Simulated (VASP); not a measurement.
Wanted: the native input for a VASP 6.6.1 run.

* Task: density of states
* Functional: PBE
* Potentials or basis: VASP PAW PBE potentials, release 64 (Li_sv)
* Cutoff: 520 eV
* k mesh: 14 × 14 × 14
* Occupations: fermi-dirac, width 0.03 eV
* Spin: no spin polarisation
* Dipole correction: no
* k mesh for the DOS: 21 × 21 × 21
* Occupations for the DOS: tetrahedron
* Further INCAR settings: ALGO = Fast; EDIFF = 1e-06; NBANDS = 8

The system is Li.

```
Li
1.0
    -1.71776    1.71776    1.71776
     1.71776   -1.71776    1.71776
     1.71776    1.71776   -1.71776
Li
1
Direct
  0.00000 0.00000 0.00000
```

One way to write it, as run:

POSCAR

```
Li
1.0
   -1.7177556387      1.7177556387      1.7177556387
    1.7177556387     -1.7177556387      1.7177556387
    1.7177556387      1.7177556387     -1.7177556387
Li
1
Direct
    0.0000000000      0.0000000000      0.0000000000
```

INCAR.step1

```
ALGO = Fast
EDIFF = 1E-6
ENCUT = 520
GGA = PE
ISIF = 2
ISMEAR = -1
LASPH = True
LCHARG = True
LREAL = False
LWAVE = False
NBANDS = 8
NELM = 100
PREC = Accurate
SIGMA = 0.03
```

KPOINTS.step1

```
k-points
0
Gamma
  14 14 14
```

INCAR.step2

```
ALGO = Fast
EDIFF = 1E-6
ENCUT = 520
GGA = PE
ICHARG = 11
ISIF = 2
ISMEAR = -5
LASPH = True
LCHARG = False
LORBIT = 10
LREAL = False
LWAVE = False
NBANDS = 8
NEDOS = 2001
NELM = 100
PREC = Accurate
SIGMA = 0.03
```

KPOINTS.step2

```
k-points
0
Gamma
  21 21 21
```

Potentials or basis: VASP PAW PBE potentials, release 64 (Li_sv).

Launch:

```sh
$ cat potpaw_PBE.64/Li_sv/POTCAR > POTCAR
$ cp INCAR.step1 INCAR
$ cp KPOINTS.step1 KPOINTS
$ mpirun -np 1 vasp_std > vasp.out
$ cp INCAR.step2 INCAR
$ cp KPOINTS.step2 KPOINTS
$ mpirun -np 1 vasp_std > vasp.out
```

It gave:

```json
{
 "Valence electrons inside the program's atomic spheres": "Li 2.07"
}
```

It took 13 s on 1 thread of Intel(R) Xeon(R) 6975P-C (Granite Rapids) (shared host), peak memory 0.16 GiB.
